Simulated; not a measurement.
K2P3, a known structure type with other elements, at an estimated volume

```yaml
crystal:
  lattice:
    - [-4.85564, 0.00000, 4.59562]
    - [4.85564, 0.00000, 4.59562]
    - [0.00000, 7.30342, 4.59562]
  atoms:
    - { symbol: K, position: [0.75000, 0.25000, 0.50000] }
    - { symbol: K, position: [0.25000, 0.75000, 0.50000] }
    - { symbol: P, position: [0.12460, 0.12460, 0.14240] }
    - { symbol: P, position: [0.26700, 0.26700, 0.85760] }
    - { symbol: P, position: [0.87540, 0.87540, 0.85760] }
    - { symbol: P, position: [0.73300, 0.73300, 0.14240] }
    - { symbol: P, position: [0.85650, 0.85650, 0.28700] }
    - { symbol: P, position: [0.14350, 0.14350, 0.71300] }
    - { symbol: K, position: [0.71227, 0.28773, 0.00000] }
    - { symbol: K, position: [0.28773, 0.71227, 0.00000] }
```

The numbers come from plane-wave PAW DFT: r2SCAN, no spin polarisation, 500 eV, 4×4×4 Γ-centred k points, fermi-dirac occupations (width 0.1 eV). Nothing was relaxed.

- Electronic structure: The gap is 1.15 eV, direct at the points sampled. A semilocal functional usually gives too small a gap.
- Band edges: Within 0.7 eV of the edges, the states project mainly on P p (89 %) below the gap and on P p (45 %), K s (22 %) and P s (18 %) above it.
- Forces: The largest is on P3 (and as large on other atoms): 1.34 eV/Å, components (0.00, 0.69, 1.15). It makes 121° with the line to a nearest neighbour, P4 at 2.08 Å.
- Formation energy: -0.51 eV an atom against the elements' usual phases (free molecules for gases, crystals otherwise, with no correction for O₂ or N₂), so it is bound against them; other compounds may still compete. Relaxing would lower it.
- Charges: Bader charges in e: K +0.83, P -0.55. In the mean K gives up most and P takes most.

Origin: a known structure type with other elements, at an estimated volume, so it need not be a known compound.

Cost: the run behind this (10 atoms in its input) took 2.3 min of wall time on one thread (processor not recorded). The program was a development build.
